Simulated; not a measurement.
Here are 2 structures of SnTe, each relaxed with r2SCAN (a PAW code). The cells were built from prototypes, so some may not be known phases; spin polarisation is off.

honeycomb monolayer:
```cif
data_structure
_symmetry_space_group_name_H-M 'P 1'
_symmetry_Int_Tables_number 1
_cell_length_a 4.1551
_cell_length_b 4.1551
_cell_length_c 27.1593
_cell_angle_alpha 90.000
_cell_angle_beta 90.000
_cell_angle_gamma 120.000
_cell_volume 406.08
loop_
_atom_site_label
_atom_site_type_symbol
_atom_site_fract_x
_atom_site_fract_y
_atom_site_fract_z
_atom_site_occupancy
Sn1 Sn 0.33333 0.66667 0.27124 1
Te1 Te 0.66667 0.33333 0.33260 1
```
The sheet repeats along a and b alone.

GeS-type puckered monolayer:
```
CELL_PARAMETERS angstrom
4.72502 0.00000 0.00000
0.00000 4.49322 0.00000
0.00000 0.00000 29.41682
ATOMIC_POSITIONS crystal
Sn 0.08362 0.00000 0.37013
Te 0.51638 0.50000 0.37387
Sn 0.58362 0.50000 0.27576
Te 0.01638 0.00000 0.27202
```
Two periodic directions, a and b.

Task: Which is lowest in energy with r2SCAN, and by how much?

Result: Among these cells the lowest with r2SCAN is GeS-type puckered monolayer, 32 meV an atom below the next, honeycomb monolayer. Other structures, not computed here, could lie lower.

Task: Does the order change among the functionals that relaxed these cells?

Result: Not for the lowest cell. PBEsol, LDA, PBE agree on the lowest cell. PBEsol: honeycomb monolayer 104, GeS-type puckered monolayer 0 meV an atom. LDA: honeycomb monolayer 122, GeS-type puckered monolayer 0 meV an atom.

Task: What gaps does HSE06 give on these cells?

Result: honeycomb monolayer: 2.53 i (Γ → Γ–M (0.67)); GeS-type puckered monolayer: 1.20 i (Γ–X (0.80) → Y–Γ (0.18)) (eV; d direct, i indirect).

Task: What gaps does PBE give on these cells?

Result: honeycomb monolayer: 1.93 i (Γ → Γ–M (0.67)); GeS-type puckered monolayer: 0.87 i (Γ–X (0.80) → Y–Γ (0.20)) (eV; d direct, i indirect).

No spin-orbit coupling is included; it can move band edges with weight on the heavy atoms by tenths of an eV.

Where an edge lies off the special points, it is a point of the mesh or the k point where a search put PBE's edge or least direct gap, reused for the other functionals, whose own edges may lie a little apart.

The meshes of the hybrids are coarse, so their gaps aren't converged to the digits shown.

Timing: 16 timed runs behind this (inputs of 2 to 4 atoms) took 10 to 54 s of wall time each (median 25 s), on 2 threads of AMD EPYC 7R13 (Zen 3), plus one NVIDIA H100 GPU for 12 of the runs. For example: LDA relaxation (2 runs), 16 to 18 s each on one NVIDIA H100 GPU, with 2 threads; PBEsol relaxation (2 runs), 19 to 25 s each on one NVIDIA H100 GPU, with 2 threads; r2SCAN single point (2 runs), 17 to 37 s each on 2 threads; HSE06 single point (2 runs), 50 to 52 s each on one NVIDIA H100 GPU, with 2 threads. The times give a sense of scale, and aren't a controlled comparison. The hosts were shared, and the program was a development build.
